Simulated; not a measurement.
All numbers below come from DFT PBE, scalar-relativistic, plane waves, PAW, and for the lanthanide a 4f-in-core norm-conserving potential. All cells share a 660 eV cutoff and Γ-centred k meshes spaced at most about 0.3 Å⁻¹ (about 0.25 or finer for metals, 2π included). No spin polarisation.

All energies are static (0 K, no zero-point motion).

Task: Order these relaxed structures of PrYSe3 by energy, lowest first, with the energy over the lowest of them.
A.

Space group P-1 (No. 2). a = 4.172 Å, b = 5.905 Å, c = 6.330 Å, α = 74.47°, β = 86.45°, γ = 86.36°
| atom | site | symmetry | x | y | z |
| --- | --- | --- | --- | --- | --- |
| Pr | 1h | -1 | 0.5000 | 0.5000 | 0.5000 |
| Y | 1d | -1 | 0.5000 | 0.0000 | 0.0000 |
| Se | 2i | 1 | 0.0237 | 0.1481 | 0.6846 |
| Se | 1e | -1 | 0.5000 | 0.5000 | 0.0000 |

B.

Space group Pm (No. 6). a = 5.711 Å, b = 4.525 Å, c = 7.551 Å, α = 90.00°, β = 112.04°, γ = 90.00°
```tsv
atom	site	symmetry	x	y	z
Pr	1a	m	0.8510	0.0000	0.1923
Y	1b	m	0.5217	0.5000	0.5360
Se	1a	m	0.4058	0.0000	0.3028
Se	1b	m	0.7147	0.5000	0.9230
Se	1b	m	0.9968	0.5000	0.4859
```

C.

Space group R-3c:H (No. 167). a = 7.667 Å, b = 7.667 Å, c = 18.982 Å, α = 90.00°, β = 90.00°, γ = 120.00°
| atom | site | symmetry | x | y | z |
| --- | --- | --- | --- | --- | --- |
| Pr | 6b | -3. | 0.0000 | 0.0000 | 0.5000 |
| Y | 6a | 32 | 0.3333 | 0.6667 | 0.4167 |
| Se | 18e | .2 | 0.9782 | 0.6667 | 0.4167 |

Result: B (0 meV/atom), A (158 meV/atom), C (185 meV/atom). Counting Se atoms around Pr and Y (those within 1.25 times the shortest such distance or 1.15 times the sum of covalent radii, 1.27 where that leaves under three): B has Pr 6, Y 5; A has Pr 6, Y 6; C has Pr 6, Y 3. All come from invented guesses.

The k mesh leaves some 4 meV/atom of noise in the energy of each metallic cell. Cells relaxed within their symmetry can be saddle points. Some types were kept out of the candidates beforehand, so the set may lack a known form.

The lanthanide is trivalent by construction, without f bands, f moments or other valences.
